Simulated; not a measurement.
**Energy ranking of LiSc2 structures**

The calculation used DFT PBE, scalar-relativistic, plane waves, PAW. All cells share a 420 eV cutoff and Γ-centred k meshes spaced at most about 0.3 Å⁻¹ (about 0.25 or finer for metals, 2π included). No spin polarisation.

The zero of energy is the elements' standard structures at the same level; no fitted shifts are applied.

These are static total energies at zero pressure. The comparison covers the computed candidates alone. The k mesh leaves some 4 meV/atom of noise in the energy of each metallic cell.

Invented guesses were relaxed alike, and ends that match in structure were merged. ΔE counts from the first row. Coordination counts all near atoms (those within 1.25 times the shortest distance at each site; a plus sign parts nearer from farther groups). The ends were matched against large subsets of the Crystallography Open Database and the Materials Project, so a missing match doesn't prove that a structure is unreported.

| # | reached from | type and space group | atoms | Å³/atom | coordination | ΔE (meV/atom) | gap on mesh (eV) | in databases |
| --- | --- | --- | --- | --- | --- | --- | --- | --- |
| 1 | 2H molybdenite type (P6_3/mmc) | P6_3/mmc (No. 194) | 6 | 23.7 | Li 12, Sc 12 | 0 | 0.00 | no match |
| 2 | cadmium chloride type (R-3m) | R-3m (No. 166) | 3 | 23.7 | Li 12, Sc 12 | 5 | 0.00 | no match |
| 3 | ordered superstructure of fcc | P-3m1 (No. 164) | 3 | 23.7 | Li 12, Sc 12 | 15 | 0.00 | no match |
| 4 | MgGa2 type (P6_3/mmc), changed on relaxing | P6/mmm (No. 191) | 3 | 23.1 | Li 2+12, Sc 5+6 | 229 | 0.00 | no match |

The first two are tied within the noise. The first: Space group P6_3/mmc (No. 194), hexagonal, a = 3.275 Å, c = 15.295 Å. Li has 6 Sc at 3.19 Å and 6 Li at 3.28 Å; Sc is surrounded by 9 Sc at 3.14–3.28 Å and 3 Li at 3.19 Å. Its energy over the elements is +0.12 eV/atom. A positive value: parting into the elements would lower its energy. An observed structure of this formula, if there is one, may be missing.

Space group P6_3/mmc (No. 194). a = 3.275 Å, b = 3.275 Å, c = 15.295 Å, α = 90.00°, β = 90.00°, γ = 120.00°
```
atom  site  symmetry       x       y       z
  Li    2c      -6m2  0.3333  0.6667  0.2500
  Sc    4f       3m.  0.3333  0.6667  0.5819
```

The second: Space group R-3m (No. 166), trigonal, a = 3.249 Å, c = 23.306 Å. Around Li lie 6 Sc at 3.22 Å and 6 Li at 3.25 Å; Sc is surrounded by 9 Sc at 3.15–3.25 Å and 3 Li at 3.22 Å. Counting all near atoms, the first and the second both have Li 12, Sc 12. Cells relaxed within their symmetry can be saddle points.
